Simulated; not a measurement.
**Cd4TeO3: from a guess to a relaxed structure**

All numbers below come from DFT PBE, scalar-relativistic, plane waves, PAW. Cutoff 420 eV, Gaussian smearing, Γ-centred meshes. Cell and atoms relax first on a coarse mesh, the cell is then made exact in the group found at 0.06 to 0.08 Å, and last on a converged mesh; the steps can't lower the symmetry of their start. No spin polarisation.

This trial cell of Cd4TeO3 was written down by chemical analogy (P3m1, No. 156). Its size is a guess.

```
Cd Te O
1.0
     3.85000    0.00000    0.00000
    -1.92500    3.33420    0.00000
     0.00000    0.00000   11.70000
Cd Te O
4 1 3
Direct
  0.33333 0.66667 0.45500
  0.33333 0.66667 0.91500
  0.00000 0.00000 0.68500
  0.00000 0.00000 0.22500
  0.00000 0.00000 0.00000
  0.33333 0.66667 0.27000
  0.33333 0.66667 0.73000
  0.00000 0.00000 0.50000
```

Energies over the elements count from the elements' standard structures at the same level (O₂ as a molecule), with no fitted energy shifts.

Task: Which structure results?

Result: The symmetry stays P3m1 (No. 156). The volume per atom grows by 9.3 %, from 18.8 to 20.5 Å³. The shortest distance stays 2.16 Å (Cd–O). The ratio c/a of the conventional cell changes by a factor of 1.11. Conventional cell: a = 3.828 Å, c = 12.933 Å. Around Cd on its first site lie 4 O at 2.26 Å; Cd on its second site has 1 O at 2.16 Å and 3 Te at 2.81 Å; Cd on its third site has 4 O at 2.23–2.29 Å; Te is surrounded by 3 Cd at 2.81 Å and 1 Cd at 3.02 Å; O on its first site has 4 Cd at 2.25–2.26 Å; 3 more sites not described.

Space group P3m1 (No. 156). a = 3.828 Å, b = 3.828 Å, c = 12.933 Å, α = 90.00°, β = 90.00°, γ = 120.00°
```json
{"atom": "Cd", "site": "1b", "symmetry": "3m.", "x": "0.3333", "y": "0.6667", "z": "0.4602"}
{"atom": "Cd", "site": "1b", "symmetry": "3m.", "x": "0.3333", "y": "0.6667", "z": "0.8832"}
{"atom": "Cd", "site": "1a", "symmetry": "3m.", "x": "0.0000", "y": "0.0000", "z": "0.6692"}
{"atom": "Cd", "site": "1a", "symmetry": "3m.", "x": "0.0000", "y": "0.0000", "z": "0.2516"}
{"atom": "Te", "site": "1a", "symmetry": "3m.", "x": "0.0000", "y": "0.0000", "z": "0.0178"}
{"atom": "O", "site": "1b", "symmetry": "3m.", "x": "0.3333", "y": "0.6667", "z": "0.2852"}
{"atom": "O", "site": "1b", "symmetry": "3m.", "x": "0.3333", "y": "0.6667", "z": "0.7160"}
{"atom": "O", "site": "1a", "symmetry": "3m.", "x": "0.0000", "y": "0.0000", "z": "0.4967"}
```

Task: Give its energy and gap.

Result: The formation energy is −0.74 eV/atom and the gap on the 12×12×4 mesh of the 8-atom cell is 0 eV (a metal).

The last run used Gaussian smearing of 0.10 eV. Spin–orbit coupling, which can matter for Te, is left out. The zero gap may come from the functional, which often closes small gaps. The reference form of Te is held partly by dispersion forces, which this level lacks. A later test with randomly moved atoms came back to the same energy, though modes that don't fit the test's cell weren't probed. Another cell of the same search, in I-42m, lies 25 meV/atom lower, so this cell isn't the stable form at this level.

Run times: 3 of the runs behind this (PBE cell relaxation; inputs of 8 atoms) took 16 s to 6.1 min of wall time each, on one thread of Intel Xeon 6975P-C (Granite Rapids). Launch command: `dft run input.yaml --threads 1 --pin off --max-ram 2560MiB --backend cpu --events-out ev --progress --plain --runs-dir out`. The hosts were shared, so the times are rough. The program was a development build.
